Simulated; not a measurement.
The calculation used an electronic-structure code, DFT PBE, scalar-relativistic, plane waves, PAW. Settings: cutoff 420 eV, Γ-centred meshes spaced at most about 0.3 Å⁻¹, and about 0.25 Å⁻¹ or finer for metals (2π included), Gaussian smearing. No spin polarisation.

Temperature and zero-point effects are left out.

Two relaxed structures of Zr3TiSi8:

A.

```yaml
crystal:
  lattice:
    - [2.52163, -4.30398, 0.00000]
    - [2.52163, 4.30398, 0.00000]
    - [0.00000, 0.00000, 8.89181]
  atoms:
    - { symbol: Zr, position: [0.00000, 0.50000, 0.24847] }
    - { symbol: Zr, position: [0.50000, 0.00000, 0.75153] }
    - { symbol: Zr, position: [0.00000, 0.00000, 0.50000] }
    - { symbol: Ti, position: [0.50000, 0.50000, 0.00000] }
    - { symbol: Si, position: [0.65464, 0.83905, 0.24419] }
    - { symbol: Si, position: [0.16095, 0.34536, 0.75581] }
    - { symbol: Si, position: [0.34536, 0.16095, 0.24419] }
    - { symbol: Si, position: [0.83905, 0.65464, 0.75581] }
    - { symbol: Si, position: [0.15626, 0.84374, 0.00000] }
    - { symbol: Si, position: [0.65538, 0.34463, 0.50000] }
    - { symbol: Si, position: [0.84374, 0.15626, 0.00000] }
    - { symbol: Si, position: [0.34463, 0.65538, 0.50000] }
```

B.

```yaml
crystal:
  lattice:
    - [2.52146, -4.44665, 0.00000]
    - [2.52146, 4.44665, 0.00000]
    - [0.00000, 0.00000, 8.60974]
  atoms:
    - { symbol: Zr, position: [0.00000, 0.50000, 0.24795] }
    - { symbol: Zr, position: [0.50000, 0.00000, 0.75205] }
    - { symbol: Zr, position: [0.50000, 0.50000, 0.50000] }
    - { symbol: Ti, position: [0.00000, 0.00000, 0.00000] }
    - { symbol: Si, position: [0.00000, 0.50000, 0.59492] }
    - { symbol: Si, position: [0.50000, 0.00000, 0.08981] }
    - { symbol: Si, position: [0.00000, 0.50000, 0.91019] }
    - { symbol: Si, position: [0.50000, 0.00000, 0.40508] }
    - { symbol: Si, position: [0.50000, 0.50000, 0.84792] }
    - { symbol: Si, position: [0.00000, 0.00000, 0.33874] }
    - { symbol: Si, position: [0.50000, 0.50000, 0.15208] }
    - { symbol: Si, position: [0.00000, 0.00000, 0.66126] }
```

Question: Which arrangement of the elements on these sites is preferred, and by what margin?

Answer: They are level within the accuracy (2 meV/atom apart, with A the lower in these runs). The two share one framework of sites and differ in which element sits where. A has space group C222 (No. 21), 16.1 Å³/atom and no gap on its mesh; B has space group C222 (No. 21), 16.1 Å³/atom and no gap. Counting Si atoms around Ti and Zr (those within 1.25 times the shortest such distance or 1.15 times the sum of covalent radii, 1.27 where that leaves under three), A and B both have Zr 10, Ti 10. In A, around Zr on a site of symmetry 2 lie 10 Si at 2.67–2.95 Å, 2 Ti at 3.33 Å and 2 Zr at 3.35 Å; around Ti lie 4 Si at 2.63 Å, 6 Si at 2.86–2.96 Å and 4 Zr at 3.33 Å; around Si on a site of symmetry 1 lie 3 Si at 2.58–2.72 Å, 1 Ti at 2.63 Å, 4 Zr at 2.73–2.95 Å, 2 Si at 2.95–3.01 Å and 4 Si at 3.30–3.39 Å; 3 more sites not described. In B, Zr on a site of symmetry 2 is surrounded by 4 Si at 2.67–2.69 Å, 6 Si at 2.86–2.99 Å, 2 Ti at 3.33 Å and 2 Zr at 3.35 Å; Ti has 4 Si at 2.67 Å, 6 Si at 2.84–2.92 Å and 4 Zr at 3.33 Å; Si on its first site is surrounded by 3 Si at 2.62–2.71 Å, 2 Zr at 2.68 Å, 3 Zr at 2.86–2.99 Å, 2 Si at 3.00 Å and 4 Si at 3.36–3.38 Å; 4 more sites not described. Both come from invented guesses. Shaken at random and relaxed again, B came back. The lowest form computed isn't among them: it has space group Amm2 (No. 38), 16.2 Å³/atom and lies 82 meV/atom below the best shown.

For metals, differences of a few meV/atom aren't resolved.
